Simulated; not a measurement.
input.yaml

```yaml
crystal:
  lattice:
    - [4.3466293804, -2.2384701964, 0.0]
    - [4.3466293804, 2.2384701964, 0.0]
    - [0.0, 0.0, 9.6052753752]
  atoms:
    - { symbol: I, position: [0.8427352896, 0.1572647104, 0.1220149726] }
    - { symbol: I, position: [0.6572647104, 0.3427352896, 0.6220149726] }
    - { symbol: I, position: [0.1572647104, 0.8427352896, 0.8779850274] }
    - { symbol: I, position: [0.3427352896, 0.6572647104, 0.3779850274] }
hamiltonian:
  xc: pbe
  pseudopotentials:
    kind: paw
    paw:
      I: "pseudopotentials/I.paw"
basis:
  ecutwfc: 420
  fft_grid_basis: typed
kpoints:
  mp_grid: { grid: [7, 7, 3], shift: [0, 0, 0] }
magnetization:
  spin_polarized: false
scf:
  occupations: { method: fermi_dirac, width: 0.05 }
output:
  stress: true
```

and its output:

```
Engine: dft, x86_64-unknown-linux-gnu
Pseudopotentials: kind: paw
Pseudopotential: I, paw, valence charge 17, recommended cutoff 420 eV (normal) 
Functional definition: PBE
  parameter kappa = 0.804
  parameter beta = 0.06672455060314922
  exchange = pbe_x(kappa = kappa, mu = beta*pi^2/3)
  correlation = pbe_c(beta = beta)
Crystal: 4 atoms, lattice volume = 186.915 Å³
Basis set: ecut = 420 eV, 3621 PW (Γ)
Bands: 39, of which v1, the nominal top of the filled ones, is band 34 counted from 1 (33 counted from 0)
Symmetry: 8 space group operations
Space group: Cmce (ITA 64), of the structure as read, at distance tolerance 5.7e-5 Å
k-points: 32 of 147
Non-local potential: I, projectors of the file, l = 0: 2, l = 1: 2, l = 2: 2, l = 3: 2
PAW form: soft (Blöchl's): semilocal exchange-correlation on the pseudo side does not see the compensation charge
PAW one-centre angular grid: I, 590 points (default); XC on 64 Gauss nodes
Initial density: superposition of atomic densities (neutral atoms: chi_scale 0, normalization atom), corrected by the library's trained network
Initial wavefunctions: pseudopotential atomic-orbital guess
Functional: x = pbe(κ = 0.804, μ = 0.2195149727645171), c = pbe(β = 0.06672455060314922)
SCF iter   1: F=—  HF=-30051.543544 eV  |F-HF|=—  |Δ(HF+E_count)|=         —  Δρ=9.30e-4  dr2=1.23e-3  ethr=1.77e-3  ⟨swp⟩=9.0  Hψ=5853  notcnv=0
SCF iter   2: F=—  HF=-30051.544164 eV  |F-HF|=—  |Δ(HF+E_count)|=   6.20e-4  Δρ=5.52e-4  dr2=6.15e-4  ethr=1.80e-6  ⟨swp⟩=3.0  Hψ=2917  notcnv=0  defer=2
SCF iter   3: F=—  HF=-30051.544454 eV  |F-HF|=—  |Δ(HF+E_count)|=   2.91e-4  Δρ=2.43e-4  dr2=1.01e-4  ethr=9.05e-7  ⟨swp⟩=2.6  Hψ=2068  notcnv=0  defer=2
SCF iter   4: F=—  HF=-30051.544581 eV  |F-HF|=—  |Δ(HF+E_count)|=   1.26e-4  Δρ=6.24e-5  dr2=6.85e-6  ethr=1.48e-7  ⟨swp⟩=2.0  Hψ=1692  notcnv=0  defer=2
SCF iter   5: F=—  HF=-30051.544625 eV  |F-HF|=—  |Δ(HF+E_count)|=   4.47e-5  Δρ=2.99e-5  dr2=2.85e-6  ethr=1.01e-8  ⟨swp⟩=2.0  Hψ=2332  notcnv=0  defer=2
SCF iter   6: F=—  HF=-30051.544625 eV  |F-HF|=—  |Δ(HF+E_count)|=   1.82e-7  Δρ=9.40e-6  dr2=1.95e-7  ethr=4.19e-9  ⟨swp⟩=3.0  Hψ=2332  notcnv=0  defer=2
SCF iter   7: F=-30051.544625 eV  HF=-30051.544625 eV  |F-HF|=5.81e-9  |Δ(HF+E_count)|=   2.41e-8  Δρ=2.84e-6  dr2=2.55e-8  ethr=1.47e-10  ⟨swp⟩=5.0  Hψ=4264  notcnv=0
SCF 1 converged in 7 iterations: F = -30051.544625 eV  dr2 = 2.55e-8
SCF converged after 7 iterations
Free energy (F): -30051.544625 eV
Harris-Foulkes:  -30051.544625 eV  (|F-HF|=5.81e-9)
Internal energy: -30051.544624 eV  (E = F + TS)
E sigma→0 (E₀):  -30051.544625 eV
Entropy (-TS):   -0.000001 eV (-0.000 meV/atom)
Fermi energy:    4.587968 eV
--- Per-component energies (eV) ---
  E_band       = -1656.175613
  E_kinetic    = 754.929939
  E_local      = -8889.699929  (includes V_loc(G=0)·N_el)
  E_nonlocal   = -367.673165
  E_hartree    = 4507.198851
  E_xc         = -511.762885
  E_vxc        = -513.338448  (∫ρ·V_xc dr)
  E_paw        = -19258.522279  (= ΣΔE_a)
  E_vpaw       = -1654.790060  (= ΣTr[D̂ρ^β])
  E_aug_tail   = -0.000032  (compensation charges beyond the density's cutoff)
  E_ewald      = -6286.015123
  E_smearing   = -0.000001  (= −TS)
  E_closure    = -0.000000  (closes the sum)
  Σ components = -30051.544625   (vs F -30051.544625, Δ=0.00e0)
--- Stress (GPa, compression-positive) ---
        0.083264       0.000000       0.000000
        0.000000       1.985756       0.000000
        0.000000       0.000000       3.688473
  P = ⅓ Tr σ = 1.9192 GPa (19.192 kbar)
```

Run time: the PBE equation of state behind this (4 atoms in its input) took 11 s of wall time on one thread (processor not recorded). The program was a development build.
